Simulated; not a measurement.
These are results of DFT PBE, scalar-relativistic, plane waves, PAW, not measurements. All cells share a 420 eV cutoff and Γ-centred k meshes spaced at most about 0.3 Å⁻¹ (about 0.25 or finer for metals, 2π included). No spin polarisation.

Each guess is relaxed in cell and atoms at zero pressure, on a coarse mesh first where it starts far from rest and then on a converged one. The steps can't lower the symmetry of the start, but it can rise. Energies are static (0 K, no zero-point motion).

Two unrelaxed guesses for Nb2Si2O:

A.

```cif
data_structure
_symmetry_space_group_name_H-M 'I4/mmm'
_symmetry_Int_Tables_number 139
_cell_length_a 3.7172
_cell_length_b 3.7172
_cell_length_c 10.1809
_cell_angle_alpha 90.000
_cell_angle_beta 90.000
_cell_angle_gamma 90.000
_cell_volume 140.67
loop_
_atom_site_label
_atom_site_type_symbol
_atom_site_symmetry_multiplicity
_atom_site_Wyckoff_symbol
_atom_site_fract_x
_atom_site_fract_y
_atom_site_fract_z
_atom_site_occupancy
Nb1 Nb 4 d 0.00000 0.50000 0.25000 1
Si1 Si 4 e 0.00000 0.00000 0.37500 1
O1 O 2 a 0.00000 0.00000 0.00000 1
```

B.

```cif
data_structure
_symmetry_space_group_name_H-M 'I4/mmm'
_symmetry_Int_Tables_number 139
_cell_length_a 3.8961
_cell_length_b 3.8961
_cell_length_c 9.1127
_cell_angle_alpha 90.000
_cell_angle_beta 90.000
_cell_angle_gamma 90.000
_cell_volume 138.33
loop_
_atom_site_label
_atom_site_type_symbol
_atom_site_symmetry_multiplicity
_atom_site_Wyckoff_symbol
_atom_site_fract_x
_atom_site_fract_y
_atom_site_fract_z
_atom_site_occupancy
Nb1 Nb 4 e 0.00000 0.00000 0.37260 1
Si1 Si 4 d 0.00000 0.50000 0.25000 1
O1 O 2 a 0.00000 0.00000 0.00000 1
```

Question: Which guess leads to the lower structure, and by how much?

Answer: B ends lower, by 242 meV/atom. A: I4/mmm at 14.1 Å³/atom → I4/mmm at 16.4 Å³/atom; B: I4/mmm at 13.8 Å³/atom → I4/mmm at 14.7 Å³/atom. Counting Nb or Si atoms around O (for each partner element, those within 1.25 times its shortest distance or 1.15 times the sum of covalent radii, where it is the nearest in units of that sum or under 1.3), the end of A has O 2 and the end of B has O 8. The end of B holds Si–Si nets (shortest 2.33 Å); in the end of A the shortest Si–Si distance is 2.72 Å, near bonding range too. End of A. Conventional cell: a = 5.115 Å, c = 6.273 Å. Nb is surrounded by 4 Si at 2.57 Å; Si has 1 O at 1.78 Å and 4 Nb at 2.57 Å; O is surrounded by 2 Si at 1.78 Å. End of B. Conventional cell: a = 3.289 Å, c = 13.557 Å. Nb is surrounded by 4 Si at 2.59 Å, 4 O at 2.71 Å, 1 Nb at 2.77 Å and 4 Nb at 3.29 Å; around Si lie 4 Si at 2.33 Å and 4 Nb at 2.59 Å; around O lie 8 Nb at 2.71 Å.

Ends held by symmetry can be saddle points. Neither end is the lowest form computed: that has space group C2/m (No. 12) and lies 0.33 eV/atom below the better end. A magnetic state wasn't ruled out in cells without spin, among them I4/mmm at 14.7 Å³/atom, I4/mmm at 16.4 Å³/atom. Some types were kept out of the candidates beforehand, so the set may lack a known form.
